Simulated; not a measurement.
## Formation energy of CsCl-type LuSe

The computed numbers are results of PBE, scalar-relativistic (no spin polarisation) in a plane-wave PAW code at 420 eV, Γ-centred 10×10×10 mesh, 0.05 eV Gaussian smearing; PAW files: the program's generated set soft_2.

The start was a prototype's sites filled with these elements. The Crystallography Open Database lists the compound in space group Fm-3m (rock salt), so this is a trial structure.

It takes space group Pm-3m (No. 221, cubic). Conventional cell: a = 3.489 Å, b = 3.489 Å, c = 3.489 Å, α = 90.00°, β = 90.00°, γ = 90.00°. Lu (site symmetry m-3m) is surrounded by 8 Se at 3.02 Å. Around Se (site symmetry m-3m) lie 8 Lu at 3.02 Å. (Shells end 15 % past the nearest neighbour.)

The elements were computed in their standard states with the same datasets, cutoff and functional. Total energies depend on the potentials used, so only differences within one code and one set of settings carry meaning.

Energy of the relaxed cell (2 atoms, smearing extrapolated to zero): -20204.079 eV. Elements, in eV/atom: Lu -14732.426, Se -5469.079.

**Question.** What is the formation energy?

**Answer.** [-20204.079 − (1 × -14732.426 + 1 × -5469.079)] / 2 = -1.29 eV/atom, or -124 kJ per mole of atoms.

The value is for 0 K, without zero-point energy. Uncorrected semilocal values for oxides, chalcogenides and halides often miss by tenths of an eV an atom. A negative value shows stability against the elements alone, not against other compounds or structures.

With 41 valence electrons in the calculation's cell and no magnetic order, the bands, two electrons each, can't all be full or empty: band theory demands a metal. (Only strong correlation, outside this picture, could make a Mott insulator of it.) A formal count (Lu³⁺, Se²⁻) leaves 1 electron a formula unit beyond the anions' closed shells. It goes into the bands above the anion p states, which fits the metal found.

Spin–orbit coupling, which matters for such heavy elements, is left out. Spin polarisation wasn't tried.

The PBE single point behind this (2 atoms in its input) took 12 s of wall time on 2 threads of Arm Neoverse V1, with a peak memory of 0.38 GiB. Command: `dft run input.yaml --threads 2 --pin off --max-ram 2662MiB --backend cpu --events-out ev --progress --plain --runs-dir out`. The host was shared, and the program was a development build.
